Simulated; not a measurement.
# Gd2SeO2 (Ce2O2S type): equation of state and elastic constants

An exercise on one series of results from a longer session: the logs are not shown, and one member is left open.

Program: an electronic-structure code. Level of theory: DFT r²SCAN, scalar-relativistic, plane waves, PAW. These are calculated values, not measurements.

1 further run of the same task is left out (set aside as unsound or not needed).

### The structure to begin with

Symmetry: P-3m1, No. 164, trigonal system. The conventional cell has a = 3.892 Å, b = 3.892 Å, c = 6.877 Å, α = 90.00°, β = 90.00°, γ = 120.00°. Around Gd (site symmetry 3m) lie 4 O at 2.30 to 2.32 Å and 3 Se at 3.00 Å. O (site symmetry 3m) is surrounded by 4 Gd at 2.30 to 2.32 Å. Around Se (site symmetry -3m) lie 6 Gd at 3.00 Å.

As a file:

```cif
data_structure
_symmetry_space_group_name_H-M 'P 1'
_symmetry_Int_Tables_number 1
_cell_length_a 3.8915
_cell_length_b 3.8915
_cell_length_c 6.8771
_cell_angle_alpha 90.000
_cell_angle_beta 90.000
_cell_angle_gamma 120.000
_cell_volume 90.19
loop_
_atom_site_label
_atom_site_type_symbol
_atom_site_fract_x
_atom_site_fract_y
_atom_site_fract_z
_atom_site_occupancy
Gd1 Gd 0.33333 0.66667 0.28985 1
Gd2 Gd 0.66667 0.33333 0.71015 1
O1 O 0.33333 0.66667 0.62498 1
O2 O 0.66667 0.33333 0.37502 1
Se1 Se 0.00000 0.00000 0.00000 1
```

An earlier run at r²SCAN left this cell at 18.039 Å³/atom and -0.01 GPa (8×8×4 mesh).

Volume factors to run: 0.980, 1.020, 0.960, 1.040, 1.070.

The first run:

Contents of input.yaml:

```yaml
crystal:
  lattice:
    - [3.8653958034, 0.0, 0.0]
    - [-1.9326979017, 3.3475309614, 0.0]
    - [0.0, 0.0, 6.8309436886]
  atoms:
    - { symbol: Gd, position: [0.3333333333, 0.6666666667, 0.2898504774], spin: 7.55 }
    - { symbol: Gd, position: [0.6666666667, 0.3333333333, 0.7101495226], spin: 7.55 }
    - { symbol: O, position: [0.3333333333, 0.6666666667, 0.6249837525] }
    - { symbol: O, position: [0.6666666667, 0.3333333333, 0.3750162475] }
    - { symbol: Se, position: [0.0, 0.0, 0.0] }
basis:
  ecutwfc: 500
  ecutrho_ratio: 4
kpoints:
  mp_grid: { grid: [8, 8, 4] }
hamiltonian:
  xc: r2scan
scf:
  occupations: { method: gaussian, width: 0.05 }
output:
  forces: true
  stress: true
  eigenvalues: true
  populations: true
magnetization:
  spin_polarized: true
relax:
  f_tol: 0.01
  max_steps: 40
  cell: { stress_tol: 0.1, fix: [volume] }
```

Launch:

```
$ dft run input.yaml --threads 4 --pin off --max-ram 8192MiB --backend cpu --events-out ev --progress --plain --runs-dir out
```

Among the steps run: At 0.980 of the relaxed volume; Scaling the volume by 1.020; At 0.960 of the relaxed volume; At 1.040 of the relaxed volume; Volume × 1.070.

One of the session's tables, all rows but one given; the rest of the session is left out.

It belongs to the step «The fit». 

| volume (Å³/atom) | energy (meV/atom) | pressure (GPa) | gap (eV) |
| --- | --- | --- | --- |
| 17.317 | 10.95 | 5.05 | 2.28 |
| 17.678 | 2.62 | 2.38 | 2.25 |
| 18.039 | 0.00 | -0.01 | 2.22 |
| 18.399 | ? | ? | ? |
| 18.760 | 9.57 | -4.08 | 2.13 |
| 19.301 | 27.72 | -6.59 | 2.06 |

**Question.** Estimate the row for volume (Å³/atom) = 18.399.

Worked estimate for «energy (meV/atom)». A straight line through the neighbours (18.039, 0.00) and (18.760, 9.57) gives 0.00 + (9.57 − 0.00) × (18.399 − 18.039) / (18.760 − 18.039) = 4.78; a parabola fitted to 4 rows on both sides gives 2.59.

The run gave: energy (meV/atom): 2.50; pressure (GPa): -2.16; gap (eV): 2.18. In «energy (meV/atom)» the line misses by +2.28 and the parabola by +0.09.

Limits of these values: Warnings in the runs' records: stability check not made.

Cost: 7 of the runs behind this (inputs of 5 atoms) took 59 s to 10 min of wall time each (median 78 s), on 4 threads of Arm Neoverse V1. Among them: r2SCAN fixed-volume relaxation (5 runs), 73 to 86 s each; r2SCAN elastic-constant run, 10 min. The times give a sense of scale, and aren't a controlled comparison. The hosts were shared, so the times are rough. The program was a development build.
